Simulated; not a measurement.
CsBe3Ag: competing structures

These are results of DFT PBE, scalar-relativistic, plane waves, PAW, not measurements. Settings: cutoff 420 eV, Γ-centred meshes spaced at most about 0.3 Å⁻¹, and about 0.25 Å⁻¹ or finer for metals (2π included), Gaussian smearing. No spin polarisation.

Energies over the elements count from the elements' standard structures at the same level, with no fitted energy shifts.

These are static total energies at zero pressure. Larger cells and other orderings weren't all tried, so the list isn't exhaustive.

Invented guesses were relaxed alike, and ends that match in structure were merged. ΔE counts from the first row. Coordination counts all near atoms (those within 1.25 times the shortest distance at each site; a plus sign parts nearer from farther groups; a slash parts the counts of unlike sites). The ends were matched against large subsets of the Crystallography Open Database and the Materials Project, so a missing match doesn't prove that a structure is unreported.

```
#          reached from             type and space group  atoms  Å³/atom             coordination  ΔE (meV/atom)  gap on mesh (eV)  in databases
1           random cell                 P4/mmm (No. 123)      5     27.3       Cs 2+8, Be 4, Ag 4              0              0.00      no match
2   CeSiPt3 type (P4mm)                    P4mm (No. 99)      5     23.0  Cs 16, Be 2+2/5, Ag 1+4             29              0.00      no match
3  TlCuCl3 type (Pm-3m)  antiperovskite, Pm-3m (No. 221)      5     21.0      Cs 12+8, Be 2, Ag 6            257              0.00      no match
4           random cell                    Cmmm (No. 65)      5     21.7   Cs 2+4, Be 2/2+2, Ag 8            476              0.00      no match
5           random cell                    Pmmm (No. 47)      5     38.6         Cs 4, Be 2, Ag 4            496              0.00      no match
6   AlCo3C type (Pm-3m)  antiperovskite, Pm-3m (No. 221)      5     56.3      Cs 6, Be 2, Ag 12+8           1796              0.00      no match
```

The lowest: Space group P4/mmm (No. 123), tetragonal, a = 4.436 Å, c = 6.949 Å. Around Cs lie 2 Ag at 3.47 Å, 8 Be at 4.12 Å and 4 Cs at 4.44 Å; around Be on a site of symmetry mmm lie 2 Ag at 2.22 Å and 2 Be at 2.22 Å; Be on a site of symmetry 4/mmm has 4 Be at 2.22 Å; Ag has 4 Be at 2.22 Å, 4 Be at 3.14 Å and 2 Cs at 3.47 Å. Its energy over the elements is +0.62 eV/atom. A positive value: parting into the elements would lower its energy. An observed structure of this formula, if there is one, may be missing.

```yaml
crystal:
  lattice:
    - [4.43590, 0.00000, 0.00000]
    - [0.00000, 4.43590, 0.00000]
    - [0.00000, 0.00000, 6.94903]
  atoms:
    - { symbol: Cs, position: [0.00000, 0.00000, 0.00000] }
    - { symbol: Be, position: [0.00000, 0.50000, 0.50000] }
    - { symbol: Be, position: [0.50000, 0.00000, 0.50000] }
    - { symbol: Be, position: [0.50000, 0.50000, 0.50000] }
    - { symbol: Ag, position: [0.00000, 0.00000, 0.50000] }
```

The second: Space group P4mm (No. 99), tetragonal, a = 3.963 Å, c = 7.330 Å. Around Cs lie 8 Be at 3.70–3.73 Å, 4 Ag at 3.82 Å and 4 Cs at 3.96 Å; Be on a site of symmetry 2mm has 2 Be at 2.09 Å, 2 Ag at 2.55 Å, 4 Be at 2.80 Å and 2 Cs at 3.70 Å; Be on a site of symmetry 4mm is surrounded by 4 Be at 2.09 Å, 1 Ag at 2.28 Å and 4 Cs at 3.73 Å; Ag has 1 Be at 2.28 Å, 4 Be at 2.55 Å and 4 Cs at 3.82 Å. Counting all near atoms, the first has Cs 2+8, Be 4, Ag 4 and the second has Cs 16, Be 2+2/5, Ag 1+4. Shaken at random and relaxed again, row 3 came back. Cells without such a test can be saddle points. Some candidate types were left out of the draw beforehand, so a known form may be missing.
